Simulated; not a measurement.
**5 guesses for SiTeS and where they end**

Level of theory: DFT PBE, scalar-relativistic, plane waves, PAW. Settings: cutoff 420 eV, Γ-centred meshes spaced at most about 0.3 Å⁻¹, and about 0.25 Å⁻¹ or finer for metals (2π included), Gaussian smearing. No spin polarisation in the final relaxations.

Each guess was relaxed in cell and atoms at zero pressure, within the symmetry of its start. Temperature and zero-point effects are left out. Coordination counts S atoms around Si and Te (those within 1.25 times the shortest such distance or 1.15 times the sum of covalent radii, 1.27 where that leaves under three; the shortest distance is added where it exceeds 1.18 times the sum of covalent radii).

| guess | made from | start group | V start (Å³/atom) | end group | V end (Å³/atom) | coordination at the end | gap on mesh (eV) | E over the lowest end (meV/atom) |
| --- | --- | --- | --- | --- | --- | --- | --- | --- |
| 1 | random cell | P4/mmm | 27.0 | P4/mmm | 21.8 | Si 4, Te 8 from 3.7 Å | 0 | 0 |
| 2 | CaPPt type | P-6m2 | 24.6 | ? | ? | ? | ? | ? |
| 3 | BaLiP type | P-6m2 | 27.3 | P-6m2 | 21.0 | Si 3, Te 6 from 3.2 Å | 0 | 475 |
| 4 | random cell | P4mm | 28.8 | P4mm | 26.0 | Si 4, Te 2 from 4.0 Å | 0 | 177 |
| 5 | random cell | P4/mmm | 23.7 | P4/mmm | 25.8 | Si 2, Te 4 | 0 | 726 |

Guess 2 as it starts:

```
Si Te S
1.0
     4.35351    0.00000    0.00000
    -2.17676    3.77025    0.00000
     0.00000    0.00000    4.50031
Si Te S
1 1 1
Direct
  0.00000 0.00000 0.00000
  0.33333 0.66667 0.50000
  0.66667 0.33333 0.50000
```

Question: Fill in the missing row: what does this guess relax into, and where does it rank?

Answer: It ends in space group P-6m2 (No. 187), with a = 4.765 Å, c = 3.292 Å, 21.6 Å³/atom and no gap. It lies 0.70 eV/atom over the lowest end, above guess 3 and below guess 5. The shortest distance is 2.75 Å (Te–S) in this end and 2.38 Å (Si–S) in the lowest (guess 1).

```
CELL_PARAMETERS angstrom
4.76525 0.00000 0.00000
-2.38263 4.12683 0.00000
0.00000 0.00000 3.29158
ATOMIC_POSITIONS crystal
Si 0.00000 0.00000 0.00000
Te 0.33333 0.66667 0.50000
S 0.66667 0.33333 0.50000
```

Energies over the elements count from the elements' standard structures at the same level, with no fitted energy shifts.

Question: Is the lowest end bound against the elements?

Answer: No: its formation energy is +0.03 eV/atom. It can't be a ground state, since the elements alone are lower.

No dispersion correction is applied, so the spacing and binding between layers, chains or molecules are poorly described (P4mm), and this can change margins and order among such cells. These runs have no spin–orbit coupling, which can matter for Te. The reference forms of S and Te are held partly by dispersion forces, which this level lacks. Cells relaxed within their symmetry can be saddle points. A lower structure may well exist outside this small set. Some candidate types were left out of the draw beforehand, so a known form may be missing.

Time and hardware: 5 of the runs behind this (PBE cell relaxation; inputs of 3 atoms) took 2.2 to 4.4 min of wall time each (median 3.4 min), on one thread of Intel Xeon at 2.5 GHz (Skylake/Cascade Lake). Launch command: `dft run input.yaml --threads 1 --pin off --max-ram 2560MiB --backend cpu --events-out ev --progress --plain --runs-dir out`. The hosts were shared, so the times are rough. The program was a development build.
